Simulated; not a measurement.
# Notes on ZnCo₄Ge₁₁

```
CELL_PARAMETERS angstrom
6.39533 0.19405 0.15155
0.19405 6.25242 0.00129
0.15637 0.00133 6.58311
ATOMIC_POSITIONS crystal
Ge 0.15427 0.17609 0.26153
Ge 0.36071 0.65686 0.73252
Ge 0.86212 0.84542 0.24617
Ge 0.69148 0.35025 0.76552
Zn 0.65414 0.34812 0.23889
Ge 0.85189 0.84088 0.73990
Ge 0.32855 0.64377 0.24425
Ge 0.18464 0.17941 0.75036
Ge 0.00740 0.50789 0.01011
Ge 0.01341 0.48185 0.48744
Ge 0.46260 0.01543 0.50951
Ge 0.48207 0.00849 0.00180
Co 0.34863 0.31981 0.00112
Co 0.15499 0.86097 0.48926
Co 0.64290 0.67793 0.01844
Co 0.85002 0.14009 0.49624
```

The numbers come from plane-wave PAW DFT: PBE, no spin polarisation, 420 eV, 3×3×3 (shifted by 0, 0, 0.5 steps) k points, fermi-dirac occupations (width 0.1 eV). Nothing was relaxed.

**Question.** What is the formation energy?

**Answer.** 0.23 eV an atom against the elements' usual phases (free molecules for gases, crystals otherwise, with no correction for O₂ or N₂), so at this geometry it isn't bound against them. Relaxing would lower it.

**Question.** What happens at the Fermi level?

**Answer.** It is a metal, with about 11 states/eV a cell as the mean within 0.25 eV of the Fermi level, mostly Co d (47 %) and Ge p (36 %).

**Question.** What does the stress say?

**Answer.** The pressure is 5.1 GPa (compression positive), so with the atoms held at these fractions the cell would first expand; the forces are large, so a full relaxation may end otherwise. The principal stresses 1.8, 5.3, 8.0 GPa differ, so its shape would change too.

**Question.** Describe some of the short contacts.

**Answer.** Ge–Co at 2.08 Å: least valence density 0.76 e/Å³ and ELF 0.42 there. Zn–Co at 2.48 Å: least valence density 0.34 e/Å³ and ELF 0.34 there. Ge–Ge at 2.50 Å: least valence density 0.42 e/Å³ and ELF 0.58 there. Both are smooth PAW fields, read partly inside the augmentation spheres.

**Question.** Where is the largest force?

**Answer.** The largest is on Co13: 3.04 eV/Å, components (0.06, 2.95, 0.71). It makes 153° with the line to a nearest neighbour, Ge12 at 2.08 Å, pointing away from it.

Origin: a cell with a point defect, so it need not be a known compound. Caveats: no spin polarisation, so a magnetic state may lie lower; the k mesh is coarse if the cell is a metal; atoms or cell far from equilibrium.

Cost: the run behind this (16 atoms in its input) took 73 s of wall time on 2 threads (processor not recorded). The program was a development build.
